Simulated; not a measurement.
Below is a relaxed structure of Mg3ZnTe4. The cell was found from a structure generator's guess, not taken from experiment.

Method: DFT PBE, scalar-relativistic, plane waves, PAW. Cutoff 420 eV, Γ-centred mesh, Gaussian smearing, no spin polarisation.

```xyz
8
Lattice="4.1874 0.0000 0.0000 0.0000 4.1874 0.0000 0.0000 0.0000 11.9036" Properties=species:S:1:pos:R:3 pbc="T T T"
Mg    2.0937    2.0937    2.9603
Mg    0.0000    0.0000    5.9518
Mg    2.0937    2.0937    8.9434
Zn    0.0000    0.0000    0.0000
Te    0.0000    0.0000    2.9271
Te    2.0937    2.0937    5.9518
Te    0.0000    0.0000    8.9766
Te    2.0937    2.0937    0.0000
```

Formation energies are uncorrected and refer to the elements' standard structures at the same level.

Task: Find its symmetry and describe it.

Result: P4/mmm (No. 123), with Mg and Zn ordered on rock salt sites. Conventional cell: a = 4.187 Å, c = 11.904 Å. Mg on a site of symmetry 4mm has 6 Te at 2.96–2.99 Å; Mg on a site of symmetry 4/mmm is surrounded by 6 Te at 2.96–3.02 Å; Zn has 6 Te at 2.93–2.96 Å; Te on a site of symmetry 4mm is surrounded by 1 Zn at 2.93 Å and 5 Mg at 2.96–3.02 Å; 2 more sites not described.

Task: What is its formation energy per atom?

Result: −0.64 eV/atom.

Task: Is it a metal?

Result: Yes, bands cross the Fermi level on the 10×10×4 mesh.

The last run used a 10×10×4 mesh (in the run's order of axes) for its 8-atom cell and Gaussian smearing of 0.10 eV. Spin–orbit coupling, which can matter for Te, is left out. The reference form of Te is held partly by dispersion forces, which this level lacks. Symmetry constrained the relaxation, so the result can be a saddle point. Another cell of Mg3ZnTe4 relaxed alike, in P-4m2, lies 131 meV/atom lower, so this cell isn't the stable form at this level.

Wall-clock times with 8 atoms in the input, where recorded: PBE single point, 8.2 s; PBE cell relaxation (2 runs), 2.5 to 4.7 min each. They ran on one thread of Arm Neoverse V2. Launch command: `dft run input.yaml --threads 1 --pin off --max-ram 2560MiB --backend cpu --events-out ev --progress --plain --runs-dir out`. The times give a sense of scale, and aren't a controlled comparison. The hosts were shared with other jobs. The program was a development build.
